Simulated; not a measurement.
# Ag(110) / 1 layer Au(110) / Ag(110): resistance against film thickness

Wanted: interface resistance and thickness dependence for Ag(110) / 1 layer Au(110) / Ag(110).

Main program and level: unnamed code; plane-wave DFT, LDA, PAW files; ballistic transport by layer matching (Landauer), zero bias; PAW set soft_1.

Report form: the programs' logs are mostly left out.

## Step 1: Set-up

The cell holds 14 atoms: 13 Ag and 1 Au. Its edges and angles: a = 2.889 Å, b = 4.086 Å, c = 20.217 Å, α = 90.0°, β = 90.0°, γ = 90.0°. It derives from Ag and Au. Regions: lead, 13 atoms (13 Ag); films, 1 atom (1 Au). The structure is stacked along c, and the current runs across the ab planes.

## Step 2: With 1 layer

The film is laid into the lead at the lead's in-plane lattice, and the cell closes on the lead's own image. The mesh across the current, 26×18, is finer than the density's, because channels open and close sharply across the zone. Energies from -1 to 1 eV in steps of 0.036 eV cover the slope of the Fermi function at 300 K, so the program can form a conductance.

input.yaml

```yaml
crystal:
  lattice:
    - [2.8893797293, 0.0, 0.0]
    - [0.0, 4.0862, 0.0]
    - [0.0, 0.0, 20.2172422515]
  atoms:
    - { symbol: Ag, position: [0.0, 0.0, 0.0357291525] }
    - { symbol: Ag, position: [0.5, 0.5, 0.1071874576] }
    - { symbol: Ag, position: [0.0, 0.0, 0.1786457627] }
    - { symbol: Ag, position: [0.5, 0.5, 0.2501040678] }
    - { symbol: Ag, position: [0.0, 0.0, 0.3215623729] }
    - { symbol: Ag, position: [0.5, 0.5, 0.3930206779] }
    - { symbol: Au, position: [0.0, 0.0, 0.4642708475] }
    - { symbol: Ag, position: [0.5, 0.5, 0.535521017] }
    - { symbol: Ag, position: [0.0, 0.0, 0.6069793221] }
    - { symbol: Ag, position: [0.5, 0.5, 0.6784376271] }
    - { symbol: Ag, position: [0.0, 0.0, 0.7498959322] }
    - { symbol: Ag, position: [0.5, 0.5, 0.8213542373] }
    - { symbol: Ag, position: [0.0, 0.0, 0.8928125424] }
    - { symbol: Ag, position: [0.5, 0.5, 0.9642708475] }
kpoints:
  mp_grid: { grid: [13, 9, 2] }
hamiltonian:
  xc: lda
  pseudopotentials: { kind: paw, paw: { folder: soft_1 }, xc_functional: pbe }
scf:
  occupations: { method: fermi_dirac, width: 0.1 }
output:
  transmission: { leads: [[0, 1]], kmesh: [26, 18], e_range: [-1.0, 1.0], de: 0.036 }
  write_potential: true
  write_density: true
  volumetric_format: npy
  elf: true
```

Launch:

```sh
$ dft run input.yaml --threads 4 --pin off --max-ram 8192MiB --backend cpu --events-out ev --progress --plain --runs-dir out
```

Wall time 12 min (4 threads of Arm Neoverse N1, shared host); peak memory 2.1 GiB; 45 min of CPU time.

This step gave:

```yaml
free_energy: -109822.8603 eV
energy_at_zero_smearing: -109822.7983 eV
fermi_energy: 17.07 eV
cell_area: 11.81 Å²
step_of_the_lead_s_potential: 0.6 meV
ballistic_conductance_of_the_lead: 9.05e14 S/m²
estimated_errors_of_the_lead_s_conductance: 0, 4.8, 0 % (band edges, k-mesh, distance from neutral)
lead_conductance_per_cell: 1.379 G₀
conductance_of_the_junction: 8.54e14 S/m²
junction_conductance_per_cell: 1.301 G₀
estimated_errors_of_the_junction_s_conductance: 0, 0, 4.8, 0, 0 % (energy step, band edges, k-mesh, leads' steps, distance from neutral)
area_resistance_that_the_stack_adds_contact_term_taken_off_spin_by_spin: 0.06641 fΩ m²
```

Per spin. Table of transmission, zone mean by energy, zero at the Fermi level:

| energy (eV) | transmission, zone mean |
| --- | --- |
| -1.000 | 1.10 |
| -0.964 | 1.11 |
| -0.892 | 1.11 |
| -0.856 | 1.10 |
| -0.784 | 1.14 |
| -0.748 | 1.15 |
| -0.676 | 1.16 |
| -0.640 | 1.17 |
| -0.568 | 1.17 |
| -0.532 | 1.19 |
| -0.460 | 1.23 |
| -0.424 | 1.26 |
| -0.352 | 1.27 |
| -0.316 | 1.27 |
| -0.244 | 1.28 |
| -0.208 | 1.29 |
| -0.136 | 1.27 |
| -0.100 | 1.28 |
| -0.028 | 1.29 |
| 0.008 | 1.31 |
| 0.080 | 1.31 |
| 0.116 | 1.30 |
| 0.188 | 1.32 |
| 0.224 | 1.34 |
| 0.296 | 1.36 |
| 0.332 | 1.37 |
| 0.404 | 1.38 |
| 0.440 | 1.38 |
| 0.512 | 1.35 |
| 0.548 | 1.35 |
| 0.620 | 1.35 |
| 0.656 | 1.36 |
| 0.728 | 1.38 |
| 0.764 | 1.39 |
| 0.800 | 1.39 |
| 0.836 | 1.37 |
| 0.872 | 1.37 |
| 0.944 | 1.35 |
| 0.980 | 1.36 |

Per spin. Open channels, zone mean, lead against energy, zero at the Fermi level:

energy (eV), open channels, zone mean, lead and a bar from the least value:
```
   -1.000       1.18 
   -0.964       1.18 
   -0.892       1.18 
   -0.856       1.19 #
   -0.784       1.23 #####
   -0.748       1.23 ######
   -0.676       1.24 #######
   -0.640       1.24 #######
   -0.568       1.25 ########
   -0.532       1.29 ############
   -0.460       1.34 #################
   -0.424       1.37 ####################
   -0.352       1.36 ###################
   -0.316       1.37 ####################
   -0.244       1.37 ####################
   -0.208       1.37 ####################
   -0.136       1.35 ##################
   -0.100       1.37 ####################
   -0.028       1.37 #####################
    0.008       1.39 ######################
    0.080       1.39 ######################
    0.116       1.38 #####################
    0.188       1.40 #######################
    0.224       1.42 #########################
    0.296       1.43 ###########################
    0.332       1.45 #############################
    0.404       1.45 #############################
    0.440       1.45 #############################
    0.512       1.42 #########################
    0.548       1.42 #########################
    0.620       1.42 #########################
    0.656       1.43 ###########################
    0.728       1.45 #############################
    0.764       1.46 ##############################
    0.836       1.45 ############################
    0.872       1.45 ############################
    0.944       1.42 ##########################
    0.980       1.42 ##########################
```

Transmission over k1 and k2. At 0.0080 eV from the Fermi level.

Ten even steps from '0' (0.00) to '9' (1.99):
```
99988889999900099999888899
99448899999999999999988449
94444489999999999999844444
94444444899999999984444444
94444445559999999555444444
94444455555555555555544444
94444555555555555555554444
94445555555555555555555444
94445555555555555555555444
94445555555555555555555444
94444555555555555555554444
94444455555555555555544444
94444445559999999555444444
94444444899999999984444444
94444489999999999999844444
99448899999999999999988449
99988889999900099999888899
99988889999000009999888899
```
Columns: k1 (b1) from -0.5 to 0.462; rows upwards: k2 (b2) from -0.5 to 0.444.

Open channels over k1 and k2. At 0.0080 eV from the Fermi level.

Ten even steps from '0' (0.00) to '9' (2.00):
```
99999999999900099999999999
99559999999999999999999559
95555599999999999999955555
95555555999999999995555555
95555555559999999555555555
95555555555559555555555555
95555555555555555555555555
95555555555555555555555555
95555555555555555555555555
95555555555555555555555555
95555555555555555555555555
95555555555559555555555555
95555555559999999555555555
95555555999999999995555555
95555599999999999999955555
99559999999999999999999559
99999999999900099999999999
99999999999000009999999999
```
Columns: k1 (b1) from -0.5 to 0.462; rows upwards: k2 (b2) from -0.5 to 0.444.

Valence density in the ca plane at fractional y = 0.000, with atoms of Ag and Au within 0.2 Å of it. It is the smooth field of the valence electrons, not physical close to the nuclei.

Values in e/Å³, 5 rows by 16 columns, each cell a mean:
```
 8  0  4  7  0  6  6  0  6  4  0  9  3  1  9  2
 1  0  1  1  0  1  1  0  1  1  0  1  0  0  1  0
 0  0  0  0  0  0  0  0  0  0  0  0  0  0  0  0
 2  0  1  2  0  2  1  0  2  1  0  2  1  0  2  1
12  0  6 10  0  8  8  0  8  5  1 12  4  1 13  2
```
Columns run along c (16.0 Å, from fractional 0.03 to 0.82 of the cell), rows up along a (2.9 Å). Atoms in or near the plane, at fractional coordinates: Ag at (0.04, 0.00), Ag at (0.18, 0.00), Ag at (0.32, 0.00), Au at (0.46, 0.00), Ag at (0.61, 0.00), Ag at (0.75, 0.00).

Electrostatic potential energy in the ca plane at fractional y = 0.000, with atoms of Ag and Au within 0.2 Å of it. With pseudopotentials it is smooth inside the atoms' cores, unlike the true potential.

Values in eV, 5 rows by 16 columns, each cell a mean:
```
 -6  14  -3  -6  15  -5  -4  15 -19 -10  13  -6   1  11  -7   4
  7  19  12   9  20  10  11  19   6  11  19   7  14  19   6  16
 17  20  19  18  20  18  18  20  17  18  20  17  19  20  17  20
 -1  18   6   1  19   3   3  18  -4   4  18  -2   9  16  -3  12
 -2  13  -3  -3  14  -3  -3  13 -21 -13  11  -2  -1   9  -2   2
```
Columns run along c (16.0 Å, from fractional 0.03 to 0.82 of the cell; values clipped at the 3rd and 97th percentile), rows up along a (2.9 Å). Atoms in or near the plane, at fractional coordinates: Ag at (0.04, 0.00), Ag at (0.18, 0.00), Ag at (0.32, 0.00), Au at (0.46, 0.00), Ag at (0.61, 0.00), Ag at (0.75, 0.00).

ELF in the ca plane at fractional y = 0.000, with atoms of Ag and Au within 0.2 Å of it. It is the smooth field of the valence electrons, not physical close to the nuclei.

Ten even steps from '0' (0.13) to '9' (0.82), each cell a mean:
```
86410136863101368630124686420146753001477520
44200024442000244420013454310024431000244310
11000001110000011100011222100001110000011100
00000000000000000000001111000000000000000000
00000000000000000000001121100000000000000000
33100012321000123210012343210013321000133210
65310035653000356530024565310135642001356420
97410147974101479731125796420148963002489630
```
Columns run along c (16.0 Å, from fractional 0.03 to 0.82 of the cell), rows up along a (2.9 Å). Atoms in or near the plane, at fractional coordinates: Ag at (0.04, 0.00), Ag at (0.18, 0.00), Ag at (0.32, 0.00), Au at (0.46, 0.00), Ag at (0.61, 0.00), Ag at (0.75, 0.00).

The lead's potential steps by 0.6 meV from period to period, small in itself. The program estimates the junction's conductance to 4.8 % from the k-mesh, 0 % from the leads' distance from neutral and 0 % from their steps.

By hand: 1/G − 1/G_lead = 1/0.8538 − 1/0.9051 = 0.0664 fΩ m² with G in 10¹⁵ S/m².

## Step 3: With 3 layers, film layers 3

The stack now holds 3 film layers; the k-mesh follows the cell, and the energies span -0.27 to 0.27 eV.

System of this step: Ag(110) / 3 layers Au(110) / Ag(110). The cell holds 16 atoms: 13 Ag and 3 Au. Its edges and angles: a = 2.889 Å, b = 4.086 Å, c = 23.090 Å, α = 90.0°, β = 90.0°, γ = 90.0°. It derives from Ag and Au. Regions: lead, 13 atoms (13 Ag); films, 3 atoms (3 Au). The structure is stacked along c, and the current runs across the ab planes.

input.yaml

```yaml
crystal:
  lattice:
    - [2.8893797293, 0.0, 0.0]
    - [0.0, 4.0862, 0.0]
    - [0.0, 0.0, 23.0897902739]
  atoms:
    - { symbol: Ag, position: [0.0, 0.0, 0.0312841704] }
    - { symbol: Ag, position: [0.5, 0.5, 0.0938525111] }
    - { symbol: Ag, position: [0.0, 0.0, 0.1564208518] }
    - { symbol: Ag, position: [0.5, 0.5, 0.2189891925] }
    - { symbol: Ag, position: [0.0, 0.0, 0.2815575332] }
    - { symbol: Ag, position: [0.5, 0.5, 0.3441258739] }
    - { symbol: Au, position: [0.0, 0.0, 0.4065119727] }
    - { symbol: Au, position: [0.5, 0.5, 0.4687158296] }
    - { symbol: Au, position: [0.0, 0.0, 0.5309196866] }
    - { symbol: Ag, position: [0.5, 0.5, 0.5933057854] }
    - { symbol: Ag, position: [0.0, 0.0, 0.6558741261] }
    - { symbol: Ag, position: [0.5, 0.5, 0.7184424668] }
    - { symbol: Ag, position: [0.0, 0.0, 0.7810108075] }
    - { symbol: Ag, position: [0.5, 0.5, 0.8435791482] }
    - { symbol: Ag, position: [0.0, 0.0, 0.9061474889] }
    - { symbol: Ag, position: [0.5, 0.5, 0.9687158296] }
kpoints:
  mp_grid: { grid: [13, 9, 2] }
hamiltonian:
  xc: lda
  pseudopotentials: { kind: paw, paw: { folder: soft_1 }, xc_functional: pbe }
scf:
  occupations: { method: fermi_dirac, width: 0.1 }
output:
  transmission:
    leads: [[0, 1]]
    kmesh: [26, 18]
    e_range: [-0.27, 0.27]
    de: 0.036
  write_potential: true
  write_density: true
  volumetric_format: npy
```

Elapsed: 6.9 min, on 4 threads; peak memory 2.6 GiB.

This step gave:

- free energy: -135555.6786 eV
- energy at zero smearing: -135555.6087 eV
- Fermi energy: 17.48 eV
- step of the lead's potential: 2.1 meV
- ballistic conductance of the lead: 9.06e14 S/m²
- estimated errors of the lead's conductance: 0, 4.8, 0.1 % (band edges, k-mesh, distance from neutral)
- lead conductance per cell: 1.381 G₀
- conductance of the junction: 8.16e14 S/m²
- junction conductance per cell: 1.243 G₀
- estimated errors of the junction's conductance: 0, 0, 4.9, 0.1, 0.1 % (energy step, band edges, k-mesh, leads' steps, distance from neutral)
- area resistance that the stack adds (contact term taken off, spin by spin): 0.1227 fΩ m²

Per spin. Transmission, zone mean against energy, zero at the Fermi level:

| energy (eV) | transmission, zone mean |
| --- | --- |
| -0.270 | 1.22 |
| -0.234 | 1.23 |
| -0.198 | 1.23 |
| -0.162 | 1.22 |
| -0.126 | 1.23 |
| -0.090 | 1.22 |
| -0.054 | 1.23 |
| -0.018 | 1.24 |
| 0.018 | 1.25 |
| 0.054 | 1.25 |
| 0.090 | 1.23 |
| 0.126 | 1.24 |
| 0.162 | 1.25 |
| 0.198 | 1.26 |
| 0.234 | 1.27 |
| 0.270 | 1.29 |

The conductance of the junction is 8.2e14 S/m², 4.5 % under the 8.5e14 S/m² of the last finished run, within the error estimates, leads' steps apart, of 4.8 and 4.9 %.

## Step 4: With 5 layers, k-mesh 13×9×1, film layers 5

The stack now holds 5 film layers; the k-mesh follows the cell, and the energies span -0.27 to 0.27 eV.

System of this step: Ag(110) / 5 layers Au(110) / Ag(110). The cell holds 18 atoms: 13 Ag and 5 Au. Cell: a = 2.889 Å, b = 4.086 Å, c = 25.962 Å, α = 90.0°, β = 90.0°, γ = 90.0°. It derives from Ag and Au. Regions: lead, 13 atoms (13 Ag); films, 5 atoms (5 Au). The structure is stacked along c, and the current runs across the ab planes.

input.yaml, the sections that differ from step 3:

```yaml
crystal:
  lattice:
    - [2.8893797293, 0.0, 0.0]
    - [0.0, 4.0862, 0.0]
    - [0.0, 0.0, 25.9623382963]
  atoms:
    - { symbol: Ag, position: [0.0, 0.0, 0.0278227995] }
    - { symbol: Ag, position: [0.5, 0.5, 0.0834683984] }
    - { symbol: Ag, position: [0.0, 0.0, 0.1391139974] }
    - { symbol: Ag, position: [0.5, 0.5, 0.1947595963] }
    - { symbol: Ag, position: [0.0, 0.0, 0.2504051953] }
    - { symbol: Ag, position: [0.5, 0.5, 0.3060507942] }
    - { symbol: Au, position: [0.0, 0.0, 0.3615343151] }
    - { symbol: Au, position: [0.5, 0.5, 0.4168557578] }
    - { symbol: Au, position: [0.0, 0.0, 0.4721772005] }
    - { symbol: Au, position: [0.5, 0.5, 0.5274986433] }
    - { symbol: Au, position: [0.0, 0.0, 0.582820086] }
    - { symbol: Ag, position: [0.5, 0.5, 0.6383036068] }
    - { symbol: Ag, position: [0.0, 0.0, 0.6939492058] }
    - { symbol: Ag, position: [0.5, 0.5, 0.7495948047] }
    - { symbol: Ag, position: [0.0, 0.0, 0.8052404037] }
    - { symbol: Ag, position: [0.5, 0.5, 0.8608860026] }
    - { symbol: Ag, position: [0.0, 0.0, 0.9165316016] }
    - { symbol: Ag, position: [0.5, 0.5, 0.9721772005] }
kpoints:
  mp_grid: { grid: [13, 9, 1] }
# hamiltonian, scf, output: as in step 3
```

Elapsed: 6.5 min, on 4 threads; peak memory 2.2 GiB.

Numbers from this step:

```yaml
free_energy: -161288.5057 eV
energy_at_zero_smearing: -161288.4347 eV
fermi_energy: 17.83 eV
step_of_the_lead_s_potential: 1.7 meV
ballistic_conductance_of_the_lead: 9.08e14 S/m²
estimated_errors_of_the_lead_s_conductance: 0, 4.8, 0.3 % (band edges, k-mesh, distance from neutral)
lead_conductance_per_cell: 1.384 G₀
conductance_of_the_junction: 8.26e14 S/m²
junction_conductance_per_cell: 1.259 G₀
estimated_errors_of_the_junction_s_conductance: 0, 0, 4.4, 0.1, 0.4 % (energy step, band edges, k-mesh, leads' steps, distance from neutral)
area_resistance_that_the_stack_adds_contact_term_taken_off_spin_by_spin: 0.1087 fΩ m²
```

Per spin. Transmission, zone mean against energy, zero at the Fermi level:

| energy (eV) | transmission, zone mean |
| --- | --- |
| -0.270 | 1.24 |
| -0.234 | 1.23 |
| -0.198 | 1.23 |
| -0.162 | 1.23 |
| -0.126 | 1.24 |
| -0.090 | 1.24 |
| -0.054 | 1.25 |
| -0.018 | 1.26 |
| 0.018 | 1.27 |
| 0.054 | 1.26 |
| 0.090 | 1.25 |
| 0.126 | 1.27 |
| 0.162 | 1.27 |
| 0.198 | 1.29 |
| 0.234 | 1.31 |
| 0.270 | 1.31 |

The conductance of the junction is 8.3e14 S/m², 1.3 % over the 8.2e14 S/m² of the last finished run, within the error estimates, leads' steps apart, of 4.9 and 4.4 %.

## Step 5: With 7 layers, k-mesh 13×9×1, film layers 7

The stack now holds 7 film layers; the k-mesh follows the cell, and the energies span -0.27 to 0.27 eV.

System of this step: Ag(110) / 7 layers Au(110) / Ag(110). The cell holds 20 atoms: 13 Ag and 7 Au. Cell: a = 2.889 Å, b = 4.086 Å, c = 28.835 Å, α = 90.0°, β = 90.0°, γ = 90.0°. It derives from Ag and Au. Regions: lead, 13 atoms (13 Ag); films, 7 atoms (7 Au). The structure is stacked along c, and the current runs across the ab planes.

input.yaml, the sections that differ from step 4:

```yaml
crystal:
  lattice:
    - [2.8893797293, 0.0, 0.0]
    - [0.0, 4.0862, 0.0]
    - [0.0, 0.0, 28.8348863187]
  atoms:
    - { symbol: Ag, position: [0.0, 0.0, 0.0250510761] }
    - { symbol: Ag, position: [0.5, 0.5, 0.0751532284] }
    - { symbol: Ag, position: [0.0, 0.0, 0.1252553806] }
    - { symbol: Ag, position: [0.5, 0.5, 0.1753575329] }
    - { symbol: Ag, position: [0.0, 0.0, 0.2254596852] }
    - { symbol: Ag, position: [0.5, 0.5, 0.2755618374] }
    - { symbol: Au, position: [0.0, 0.0, 0.3255180579] }
    - { symbol: Au, position: [0.5, 0.5, 0.3753283465] }
    - { symbol: Au, position: [0.0, 0.0, 0.4251386352] }
    - { symbol: Au, position: [0.5, 0.5, 0.4749489239] }
    - { symbol: Au, position: [0.0, 0.0, 0.5247592125] }
    - { symbol: Au, position: [0.5, 0.5, 0.5745695012] }
    - { symbol: Au, position: [0.0, 0.0, 0.6243797899] }
    - { symbol: Ag, position: [0.5, 0.5, 0.6743360103] }
    - { symbol: Ag, position: [0.0, 0.0, 0.7244381626] }
    - { symbol: Ag, position: [0.5, 0.5, 0.7745403148] }
    - { symbol: Ag, position: [0.0, 0.0, 0.8246424671] }
    - { symbol: Ag, position: [0.5, 0.5, 0.8747446194] }
    - { symbol: Ag, position: [0.0, 0.0, 0.9248467716] }
    - { symbol: Ag, position: [0.5, 0.5, 0.9749489239] }
# kpoints, hamiltonian, scf, output: as in step 4
```

Elapsed: 7.6 min, on 4 threads; peak memory 2.7 GiB.

Numbers from this step:

| Item | Value |
| --- | --- |
| free energy | -187021.1958 eV |
| energy at zero smearing | -187021.1090 eV |
| Fermi energy | 18.03 eV |
| step of the lead's potential | 0.5 meV |
| ballistic conductance of the lead | 9.04e14 S/m² |
| estimated errors of the lead's conductance | 0, 4.8, 0.2 % (band edges, k-mesh, distance from neutral) |
| lead conductance per cell | 1.377 G₀ |
| conductance of the junction | 8.29e14 S/m² |
| junction conductance per cell | 1.263 G₀ |
| estimated errors of the junction's conductance | 0, 0, 4.8, 0, 0.2 % (energy step, band edges, k-mesh, leads' steps, distance from neutral) |
| area resistance that the stack adds (contact term taken off, spin by spin) | 0.1004 fΩ m² |

Per spin. The transmission, zone mean by energy, zero at the Fermi level:

| energy (eV) | transmission, zone mean |
| --- | --- |
| -0.270 | 1.22 |
| -0.234 | 1.23 |
| -0.198 | 1.24 |
| -0.162 | 1.24 |
| -0.126 | 1.23 |
| -0.090 | 1.24 |
| -0.054 | 1.25 |
| -0.018 | 1.26 |
| 0.018 | 1.27 |
| 0.054 | 1.27 |
| 0.090 | 1.27 |
| 0.126 | 1.27 |
| 0.162 | 1.27 |
| 0.198 | 1.28 |
| 0.234 | 1.28 |
| 0.270 | 1.31 |

The conductance of the junction is 8.3e14 S/m², 0.26 % over the 8.3e14 S/m² of the last finished run, within the error estimates, leads' steps apart, of 4.4 and 4.8 %.

(Continued in part 2 of 2.)

[Logs are printed without paths, hosts, clocks, repeated set-up lines and the standing remarks that a program may print on its own settings, such as how far it seeks lower states.]

[Hosts, paths, dates, database ids (printed as entryN), source tags and the programs' standing remarks are cut or masked in the printed files.]
